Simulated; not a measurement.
A single layer of LaSCl after relaxation:

```xyz
3
Lattice="4.0954 0.0000 0.0000 -2.0477 3.5467 0.0000 0.0000 0.0000 32.0000" Properties=species:S:1:pos:R:3 pbc="T T F"
La    0.0000    0.0000   16.1504
S     0.0000    2.3645   17.5837
Cl    0.0000    2.3645   14.2658
```

All numbers below come from an electronic-structure code, DFT PBE+D3(BJ), scalar-relativistic, plane waves, PAW. Plane waves to 420 eV, a k mesh through Γ of 6×6×1 on the computed 3-atom cell and Gaussian smearing (0.02 eV); no spin polarisation. No periodic images along c.

```
Band gap on the sampled k points                  : 2.67 eV
Least direct gap                                  : 2.67 eV (nearly direct)
Ionisation potential from the Kohn-Sham band edge : 7.43 eV (top face), 6.87 eV (bottom face)
Electron affinity from the Kohn-Sham band edge    : 4.76 eV (top face), 4.20 eV (bottom face)
Bader charges (e)                                 : La1 1.82, S2 -1.09, Cl3 -0.73
```

Spin-orbit coupling is left out, which matters for the bands of heavy elements. Empty f levels come out too low without a Hubbard U and can form the conduction band's edge or flat bands above it. The sheet is a generated trial structure of the 1H type, which may not exist.

The PBE+D3(BJ) single point behind this (3 atoms in its input) took 26 s on 2 threads of Arm Neoverse V1, with a peak memory of 0.63 GiB. Launch command: `dft run input.yaml --threads 2 --pin off --max-ram 5632MiB --backend cpu --events-out ev --progress --plain --runs-dir out`. The host was shared, and the program was a development build.
